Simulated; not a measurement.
Structure: an ordered 6-atom cell of AlIn₂As₃ on the zincblende lattice (I-4m2), at its r2SCAN minimum. The symmetry is I-4m2 (No. 119, tetragonal); conventional cell a = 4.210 Å, c = 17.912 Å, 26.46 Å³ an atom. Around Al lie 4 As at 2.49 Å; around As lie 2 Al at 2.49 Å and 2 In at 2.63 Å; around In lie 4 As at 2.62–2.63 Å; around As lie 4 In at 2.62 Å.

```cif
data_structure
_symmetry_space_group_name_H-M 'I-4m2'
_symmetry_Int_Tables_number 119
_cell_length_a 4.2103
_cell_length_b 4.2103
_cell_length_c 17.9118
_cell_angle_alpha 90.000
_cell_angle_beta 90.000
_cell_angle_gamma 90.000
_cell_volume 317.52
loop_
_atom_site_label
_atom_site_type_symbol
_atom_site_symmetry_multiplicity
_atom_site_Wyckoff_symbol
_atom_site_fract_x
_atom_site_fract_y
_atom_site_fract_z
_atom_site_occupancy
Al1 Al 2 a 0.00000 0.00000 0.00000 1
As1 As 4 f 0.50000 0.00000 0.42580 1
In1 In 4 e 0.00000 0.00000 0.33741 1
As2 As 2 c 0.00000 0.50000 0.25000 1
```

The questions ask for values computed with a PAW code on this geometry. Note: simulated data, non-magnetic, for a generated structure that need not be the stable one.

Given (8×8×8 mesh): The r2SCAN gap is direct at Γ: 0.78 eV.

Question: What does PBE give for the gap (8×8×8 mesh)?

Answer: PBE gives a direct gap of 0.30 eV at Γ. The gap differs by -0.48 eV from r2SCAN's.

Question: What does PBE+SOC give for the gap (8×8×8 mesh)?

Answer: With PBE+SOC the gap is 0.20 eV and direct, at Γ. Spin-orbit coupling itself accounts for -0.10 eV. The gap differs by -0.58 eV from r2SCAN's.

Question: Estimate the gap with HSE06 on 6×6×6.

Answer: HSE06 gives a direct gap of 1.05 eV at Γ. The gap differs by +0.27 eV from r2SCAN's.

Only the levels marked +SOC include spin-orbit coupling.

Cost: 6 timed runs behind this (inputs of 6 atoms) needed 13 s to 3.1 min of wall time each (median 51 s), on 2 threads of AMD EPYC 7R13 (Zen 3), plus one NVIDIA H100 GPU for 2 of the runs. For example: PBE band structure, 23 s on 2 threads; r2SCAN single point, 44 s on 2 threads; PBE relaxation, 58 s on 2 threads; r2SCAN relaxation, 1.9 min on 2 threads; HSE06 single point, 3.1 min on one NVIDIA H100 GPU, with 2 threads. The times give a sense of scale, and aren't a controlled comparison. The hosts were shared, so the times are rough. The program was a development build.
